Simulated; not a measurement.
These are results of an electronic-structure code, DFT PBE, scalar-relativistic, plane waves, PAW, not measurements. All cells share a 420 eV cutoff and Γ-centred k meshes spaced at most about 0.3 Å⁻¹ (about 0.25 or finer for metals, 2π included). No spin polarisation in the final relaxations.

These are static total energies at zero pressure.

Two relaxed structures of Cd3Te:

A.

```
Cd Te
1.0
     6.23030    0.00000    0.00000
     0.00000    6.23030    0.00000
     0.00000    0.00000    6.23030
Cd Te
3 1
Direct
  0.00000 0.50000 0.00000
  0.50000 0.00000 0.00000
  0.00000 0.00000 0.50000
  0.00000 0.00000 0.00000
```

B.

```
Cd Te
1.0
     4.69299    0.00000    0.00000
     0.00000    4.69299    0.00000
     0.00000    0.00000    4.69299
Cd Te
3 1
Direct
  0.50000 0.50000 0.00000
  0.50000 0.00000 0.50000
  0.00000 0.50000 0.50000
  0.00000 0.00000 0.00000
```

Task: Which is lower in energy, and by how much?

Result: B is lower, by 0.34 eV/atom. A has the anti-ReO3 type, space group Pm-3m (No. 221), 60.5 Å³/atom and no gap on its mesh; B has the Cu3Au (L1_2) type, space group Pm-3m (No. 221), 25.8 Å³/atom and no gap. Counting Cd atoms around Te (those within 1.25 times the shortest such distance or 1.15 times the sum of covalent radii, 1.27 where that leaves under three), A has Te 6 and B has Te 12. The denser one is the lower, and pressure would at first widen the difference. Even the lower one lies +0.07 eV/atom against the reference forms of the elements (uncorrected), so neither is stable at this level. Both come from invented guesses. A third cell relaxed alike, in Im-3m, lies 21 meV/atom below the lower of the two.

These runs have no spin–orbit coupling, which can matter for Te. Cells relaxed within their symmetry can be saddle points.

Time and hardware: 3 of the runs behind this (PBE cell relaxation; inputs of 4 atoms) took 34 to 43 s of wall time each, on one thread of Arm Neoverse V2. Launch command: `dft run input.yaml --threads 1 --pin off --max-ram 2560MiB --backend cpu --events-out ev --progress --plain --runs-dir out`. The hosts were shared, so the times are rough. The program was a development build.
